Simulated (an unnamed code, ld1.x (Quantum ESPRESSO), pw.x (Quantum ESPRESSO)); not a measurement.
# From atom to crystal: ultrasoft potential for aluminium

Al, ultrasoft, made with ld1.x (Quantum ESPRESSO) 7.5 (PBE, scalar-relativistic). Core [Ne], reference 3s2 3p1. Waves: 3s (bound): rcut 1.90, rcutus 2.55 bohr; 3s channel at 0.8 Ry: rcut 1.90, rcutus 2.55 bohr; 3p (bound): rcut 2.10, rcutus 2.75 bohr; 3p channel at 1.8 Ry: rcut 2.10, rcutus 2.75 bohr. Local part: all-electron potential smoothed inside 2.40 bohr (lloc = -1). Core correction: Bessel-smoothed model core, default radius (core density twice the valence density). Augmentation charge: PSQ, radius 1.95 bohr.

Atomic tests: cutoffs needed: 6 Ry and 8 Ry (the cutoffs (Ry, on a coarse ladder) from which the occupation-weighted sum of valence levels, in a spherical-Bessel basis at the reference potential, stays within 10 and 1 mRy of its value at 400 Ry); ghost test: no extra level below or beside the all-electron valence levels (s, p, d, f tested) (spherical-Bessel basis up to 400 Ry, 20 bohr box); largest excitation error: -5.5 meV (all-electron minus pseudo) for 3s0 3p3, out of 7 test configurations.

Crystal test: diamond Al in pw.x 7.5, no spin, 8³ k-points, Fermi–Dirac smearing 0.01 Ry, cutoffs 40/320 Ry. The reference is all-electron LAPW (unnamed code) with the same functional, mesh and smearing; V0 and B0 come from Birch–Murnaghan fits to the pressures at five volumes. Errors are pseudo minus all-electron; Δ is the rms difference of the E(V) curves that follow from these fits, minima aligned, over ±6 % about the mean V0. Mesh and smearing are coarse, so the numbers serve the comparison and aren't converged zero-temperature values; the lattice is a test structure that the element need not adopt.

All-electron: a0 = 6.051 Å (V0 = 27.69 Å³/atom), B0 = 36.9 GPa.

Question: How far does the potential miss the all-electron equation of state?

Answer: mean pressure error (GPa): +0.60; a0 (Å): 6.083; a0 error (%): +0.53; B0 error (%): -2.3; Δ (meV/atom): 3.5. The largest radius (2.75 bohr) exceeds half the bond length (2.48 bohr), so the spheres overlap, which is one possible source of error among others. This is a poor potential for the solid.

```
V (Å³/atom)  P all-electron (GPa)  P pseudo (GPa)
     26.322                  2.08            2.76
     27.014                  0.96            1.60
     27.707                 -0.02            0.57
     28.400                 -0.88           -0.33
     29.092                 -1.64           -1.12
```

Question: At the middle volume, how do free energy and pressure move when the wave cutoff is lowered (ecutrho held at 320 Ry)?

Answer:

```csv
cutoff (Ry),shift of F (meV/atom),shift of P (GPa)
18,+0.4,-0.01
24,+0.1,+0.00
32,+0.0,-0.00
```

The run at the middle volume (29 k-points, 6 iterations) took about 6.9 s on one core of a shared host (Neoverse-V1, 32 threads, 247 GiB, load 10).
